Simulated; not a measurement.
# HfTe2: a single-point run

Aim: a sound single-point run of HfTe2. The structure is shown as the input types it.

Method: density functional or hybrid calculation with the settings of its input, plane waves (as first typed).

1 further run of the same task is left out (it didn't finish).

**1. The system as given**

The structure is trigonal, space group P-3m1 (No. 164). The conventional cell has a = 3.974 Å, b = 3.974 Å, c = 6.760 Å, α = 90.00°, β = 90.00°, γ = 120.00°. Hf (site symmetry -3m) is surrounded by 6 Te at 2.88 Å. Te (site symmetry 3m) has 3 Hf at 2.88 Å as nearest neighbours.

Coordinates:

```
CELL_PARAMETERS angstrom
3.97431 0.00000 0.00000
-1.98715 3.44185 0.00000
0.00000 0.00000 6.76008
ATOMIC_POSITIONS crystal
Hf 0.00000 0.00000 0.00000
Te 0.33333 0.66667 0.25810
Te 0.66667 0.33333 0.74190
```

**2. Running it**

input.yaml

```yaml
crystal:
  lattice:
    - [3.9743065432, 0.0, 0.0]
    - [-1.9871532716, 3.4418504288, 0.0]
    - [0.0, 0.0, 6.7600781363]
  atoms:
    - { symbol: Hf, position: [0.0, 0.0, 0.0] }
    - { symbol: Te, position: [0.3333333333, 0.6666666667, 0.258095509] }
    - { symbol: Te, position: [0.6666666667, 0.3333333333, 0.741904491] }
kpoints:
  mp_grid: { grid: [6, 6, 4] }
hamiltonian:
  xc: pbesol
scf:
  occupations: { method: fermi_dirac, width: 0.02 }
  n_extra_bands: 4
  max_iter: 91
output:
  forces: true
  stress: true
  eigenvalues: true
basis:
  ecutwfc: 160
```

Command:

```bash
> dft run input.yaml --threads 4 --pin off --max-ram 3686MiB --backend cpu --events-out ev --progress --plain --runs-dir out
```

What happens when this is run?

The run converged and reported no error, with warnings (cutoff below recommended). It gives a largest force of 2.9 eV/Å, which is large; a structure far from rest gives such values too, whatever the setting.

In the input, basis.ecutwfc is 160. The basis cutoff is far too low: the plane waves can't represent the orbitals near the cores. The potentials' recommended cutoff is 420 eV.

To check: delete basis.ecutwfc (the default then holds).

Time and hardware: of two timed runs behind this (inputs of 3 atoms), the shorter took 1.2 s of wall time and the longer 3.2 s, on 4 threads of Arm Neoverse N1. Of these: PBEsol single point, 3.2 s. The hosts were shared, and the program was a development build.
